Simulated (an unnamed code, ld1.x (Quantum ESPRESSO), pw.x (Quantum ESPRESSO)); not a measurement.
## From atom to crystal: RRKJ potential for Sn

Sn (Z = 50), norm-conserving RRKJ (Kleinman–Bylander form), made with ld1.x (Quantum ESPRESSO) 7.5 (PBEsol, scalar-relativistic). Core [Kr], reference 4d10 5s2 5p2. Waves: 5s (bound): rc 2.10 bohr; 5p (bound): rc 2.75 bohr; 4d (bound): rc 1.30 bohr. Local part: all-electron potential smoothed inside 2.60 bohr (lloc = -1). Core correction: none. rho0 = 0.005.

Crystal test: fcc Sn in pw.x 7.5, no spin, 12³ k-points, Fermi–Dirac smearing 0.01 Ry, cutoffs 110/440 Ry. The reference is all-electron LAPW (unnamed code) with the same functional, mesh and smearing; V0 and B0 come from Birch–Murnaghan fits to the pressures at five volumes. Errors are pseudo minus all-electron; Δ is the rms difference of the E(V) curves that follow from these fits, minima aligned, over ±6 % about the mean V0. Mesh and smearing are coarse, so the numbers serve the comparison and aren't converged zero-temperature values; the lattice is a test structure that the element need not adopt.

All-electron: a0 = 4.732 Å (V0 = 26.49 Å³/atom), B0 = 55.2 GPa.

**Question.** How far does the potential miss the all-electron equation of state?

**Answer.** mean pressure error (GPa): +1.61; a0 (Å): 4.776; a0 error (%): +0.93; B0 error (%): -2.2; Δ (meV/atom): 9.0. This is a poor potential for the solid.

```
V (Å³/atom)  P all-electron (GPa)  P pseudo (GPa)
     25.225                  3.04            5.01
     25.889                  1.34            3.11
     26.553                 -0.13            1.46
     27.217                 -1.40            0.04
     27.881                 -2.50           -1.19
```

**Question.** At the middle volume, how do free energy and pressure move when the wave cutoff is lowered (ecutrho kept at four times it)?

**Answer.**

```
cutoff (Ry)  shift of F (meV/atom)  shift of P (GPa)
         50               +14708.9           -367.18
         66                +1562.0            -66.24
         88                  +13.4             -1.40
```

The run at the middle volume (72 k-points, 6 iterations) took about 44 s on one core of a shared host (Neoverse-V1, 64 threads, 495 GiB, load 11).
